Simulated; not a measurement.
These are results of an electronic-structure code, DFT PBE, scalar-relativistic, plane waves, PAW, not measurements. All cells share a 420 eV cutoff and Γ-centred k meshes spaced at most about 0.3 Å⁻¹ (about 0.25 or finer for metals, 2π included). Spin is collinear in cells that carry moments; the others ran without spin or lost their moments.

Each guess is relaxed in cell and atoms at zero pressure, on a coarse mesh first where it starts far from rest and then on a converged one. The steps can't lower the symmetry of the start, but it can rise. Energies are static (0 K, no zero-point motion).

Two unrelaxed guesses for ScSb3S:

A.

```xyz
5
Lattice="5.4630 0.0000 0.0000 0.0000 5.4630 0.0000 0.0000 0.0000 5.4630" Properties=species:S:1:pos:R:3 pbc="T T T"
Sc    2.7315    2.7315    2.7315
Sb    0.0000    2.7315    2.7315
Sb    2.7315    0.0000    2.7315
Sb    2.7315    2.7315    0.0000
S     0.0000    0.0000    0.0000
```

B.

```xyz
5
Lattice="3.4596 1.9974 2.8247 -3.4596 1.9974 2.8247 0.0000 -3.9948 2.8247" Properties=species:S:1:pos:R:3 pbc="T T T"
Sc    0.0000    0.0000    0.2703
Sb   -1.2437    2.7654    4.0592
Sb   -1.7730   -2.4598    4.0592
Sb    3.0168   -0.3056    4.0592
S     0.0000    0.0000    4.2371
```

**Question.** Where do they end, and which end is lower?

**Answer.** B ends lower, by 0.58 eV/atom. A: Pm-3m at 32.6 Å³/atom → Pm-3m (antiperovskite type) at 31.9 Å³/atom; B: R3 at 23.4 Å³/atom → R3 at 30.4 Å³/atom. Counting S or Sb atoms around Sc (for each partner element, those within 1.25 times its shortest distance or 1.15 times the sum of covalent radii, where it is the nearest in units of that sum or under 1.3), the end of A and the end of B both have Sc 6. End of A. Conventional cell: a = 5.423 Å. Sc is surrounded by 6 Sb at 2.71 Å; Sb is surrounded by 2 Sc at 2.71 Å, 4 S at 3.83 Å and 8 Sb at 3.83 Å; S has 12 Sb at 3.83 Å (long contacts). End of B. Conventional cell: a = 7.372 Å, c = 9.676 Å. Sc has 6 Sb at 2.91–2.93 Å; Sb has 1 S at 2.56 Å, 2 Sc at 2.91–2.93 Å and 2 Sb at 3.24 Å; S is surrounded by 3 Sb at 2.56 Å.

Ends held by symmetry can be saddle points. Neither end is the lowest form computed: that has space group P6/mmm (No. 191) and lies 80 meV/atom below the better end. These runs have no spin–orbit coupling, which can matter for Sb. Another magnetic order may lie lower. Some types were kept out of the candidates beforehand, so the set may lack a known form.
